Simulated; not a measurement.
Level of theory: DFT PBE, scalar-relativistic, plane waves, PAW. All cells share a 420 eV cutoff and Γ-centred k meshes spaced at most about 0.3 Å⁻¹ (about 0.25 or finer for metals, 2π included). No spin polarisation.

Each guess is relaxed in cell and atoms at zero pressure, on a coarse mesh first where it starts far from rest and then on a converged one. The steps can't lower the symmetry of the start, but it can rise. Energies are static (0 K, no zero-point motion).

Two unrelaxed guesses for SiAs5:

A.

```
CELL_PARAMETERS angstrom
5.78177 0.00000 0.00000
-2.89088 5.00716 0.00000
0.00000 0.00000 4.82012
ATOMIC_POSITIONS crystal
Si 0.00000 0.00000 0.00000
As 0.50000 0.00000 0.50000
As 0.50000 0.50000 0.50000
As 0.00000 0.50000 0.50000
As 0.33333 0.66667 0.00000
As 0.66667 0.33333 0.00000
```

B.

```
CELL_PARAMETERS angstrom
5.83241 0.00000 0.00000
-2.91621 5.05102 0.00000
0.00000 0.00000 5.26928
ATOMIC_POSITIONS crystal
Si 0.00000 0.00000 0.50000
As 0.66053 0.00000 0.00000
As 0.00000 0.66053 0.00000
As 0.33947 0.33947 0.00000
As 0.33333 0.66667 0.50000
As 0.66667 0.33333 0.50000
```

Question: Where do they end, and which end is lower?

Answer: B ends lower, by 193 meV/atom. A: P6/mmm at 23.3 Å³/atom → P6/mmm at 21.0 Å³/atom; B: P-62m at 25.9 Å³/atom → P-62m at 19.4 Å³/atom. Counting As atoms around Si (those within 1.25 times the shortest such distance or 1.15 times the sum of covalent radii; a plus sign parts nearer from farther groups; the shortest distance is added where it is long for a bond), the end of A has Si 6+12 from 3.1 Å and the end of B has Si 12 from 3.0 Å. The end of B holds As–As units of three or more atoms (shortest 2.57 Å); in the end of A the shortest As–As distance is 2.67 Å, near bonding range too. End of A. Conventional cell: a = 5.330 Å, c = 5.117 Å. Si has 6 As at 3.08 Å and 12 As at 3.69 Å; around As on a site of symmetry mmm lie 4 As at 2.67 Å and 4 As at 2.99 Å; around As on a site of symmetry -6m2 lie 9 As at 2.99–3.08 Å and 3 Si at 3.08 Å. End of B. Conventional cell: a = 5.134 Å, c = 5.096 Å. Si has 12 As at 2.95–2.96 Å; As on a site of symmetry m2m is surrounded by 2 As at 2.57 Å, 2 Si at 2.95 Å and 8 As at 3.14–3.18 Å; As on a site of symmetry -6 is surrounded by 3 Si at 2.96 Å and 9 As at 2.96–3.14 Å.

Ends held by symmetry can be saddle points. Even the lowest of the cells shown lies +0.50 eV/atom against the elements. In P-62m, P6/mmm an odd number of electrons in the primitive cell allows no gap without spin; a larger cell or a magnetic state could open one. Some structure types and database cells were kept out of the candidates from the start, so a known form may be missing.
